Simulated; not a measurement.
All numbers below come from an electronic-structure code, DFT PBE, scalar-relativistic, plane waves, PAW, and for the lanthanide a 4f-in-core norm-conserving potential. All cells share a 660 eV cutoff and Γ-centred k meshes spaced about 0.3 Å⁻¹ or finer (0.25 for metals, 2π included). No spin polarisation.

Temperature and zero-point effects are left out.

Two forms of NdSb were relaxed alike.

A.

```cif
data_structure
_symmetry_space_group_name_H-M 'Cmcm'
_symmetry_Int_Tables_number 63
_cell_length_a 4.2615
_cell_length_b 12.0325
_cell_length_c 4.8182
_cell_angle_alpha 90.000
_cell_angle_beta 90.000
_cell_angle_gamma 90.000
_cell_volume 247.06
loop_
_atom_site_label
_atom_site_type_symbol
_atom_site_symmetry_multiplicity
_atom_site_Wyckoff_symbol
_atom_site_fract_x
_atom_site_fract_y
_atom_site_fract_z
_atom_site_occupancy
Nd1 Nd 4 c 0.50000 0.62469 0.75000 1
Sb1 Sb 4 c 0.50000 0.88695 0.75000 1
```

B.

```cif
data_structure
_symmetry_space_group_name_H-M 'P6_3/mmc'
_symmetry_Int_Tables_number 194
_cell_length_a 4.6584
_cell_length_b 4.6584
_cell_length_c 6.8358
_cell_angle_alpha 90.000
_cell_angle_beta 90.000
_cell_angle_gamma 120.000
_cell_volume 128.47
loop_
_atom_site_label
_atom_site_type_symbol
_atom_site_symmetry_multiplicity
_atom_site_Wyckoff_symbol
_atom_site_fract_x
_atom_site_fract_y
_atom_site_fract_z
_atom_site_occupancy
Nd1 Nd 2 c 0.66667 0.33333 0.75000 1
Sb1 Sb 2 a 0.00000 0.00000 0.50000 1
```

Question: Which form is favoured at zero pressure, and by what margin per atom?

Answer: B is lower, by 30 meV/atom. A has space group Cmcm (No. 63), 30.9 Å³/atom and no gap on its mesh; B has the anti-nickel arsenide type, space group P6_3/mmc (No. 194), 32.1 Å³/atom and no gap. Counting Sb atoms around Nd (those within 1.25 times the shortest such distance or 1.15 times the sum of covalent radii, 1.27 where that leaves under three; a plus sign parts nearer from farther groups), A has Nd 5+2 and B has Nd 6. The lower one is the more open, so pressure narrows the difference. Both come from trial cells of a structure search, whose lowest cell (rock salt type, Fm-3m, 32.5 Å³/atom) lies 113 meV/atom below the lower of the two. The part of the Crystallography Open Database at hand lists NdSb in space groups No. 123, 225; no cell shown has one of them.

The k mesh leaves some 4 meV/atom of noise in the energy of each metallic cell. These runs have no spin–orbit coupling, which can matter for Sb. Cells relaxed within their symmetry can be saddle points. Some types were kept out of the candidates beforehand, so the set may lack a known form.

The lanthanide is trivalent by construction, without f bands, f moments or other valences.

Run times: 3 of the runs behind this (PBE cell relaxation; inputs of 2 to 4 atoms) needed 25 s to 3.8 min of wall time each, on one thread of Intel Xeon Platinum 8375C (Ice Lake). Launch command: `dft run input.yaml --threads 1 --pin off --max-ram 2816MiB --backend cpu --events-out ev --progress --plain --runs-dir out`. The hosts were shared with other jobs. The program was a development build.
